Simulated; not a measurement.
Method: DFT PBE, scalar-relativistic, plane waves, PAW. All cells share a 420 eV cutoff and Γ-centred k meshes spaced at most about 0.3 Å⁻¹ (about 0.25 or finer for metals, 2π included). No spin polarisation.

These are static total energies at zero pressure.

Question: Which of these relaxed structures of Hf₂Ge₃ is the lowest in energy?
A.

```xyz
5
Lattice="5.0232 0.0000 0.0000 0.0000 5.0232 0.0000 0.0000 0.0000 5.0232" Properties=species:S:1:pos:R:3 pbc="T T T"
Hf    2.5116    2.5116    2.5116
Hf    0.0000    0.0000    0.0000
Ge    0.0000    2.5116    2.5116
Ge    2.5116    0.0000    2.5116
Ge    2.5116    2.5116    0.0000
```

B.

```xyz
5
Lattice="5.8847 0.0000 0.0000 -2.9423 5.0963 0.0000 0.0000 0.0000 4.2539" Properties=species:S:1:pos:R:3 pbc="T T T"
Hf    0.0000    3.3975    2.1269
Hf    2.9423    1.6988    2.1269
Ge    1.4712    2.5481    0.0000
Ge    2.9423    0.0000    0.0000
Ge   -1.4712    2.5481    0.0000
```

Answer: B. The other, A, lies 0.86 eV/atom higher. Forms: B P6/mmm; A Pm-3m. Counting Ge atoms around Hf (those within 1.25 times the shortest such distance or 1.15 times the sum of covalent radii; the shortest distance is added where it is long for a bond; a slash parts the counts of unlike sites): B has Hf 6; A has Hf 6/12 from 3.6 Å. Both come from invented guesses.

These runs have no spin–orbit coupling, which can matter for Hf. Cells relaxed within their symmetry can be saddle points. Some types were kept out of the candidates beforehand, so the set may lack a known form.
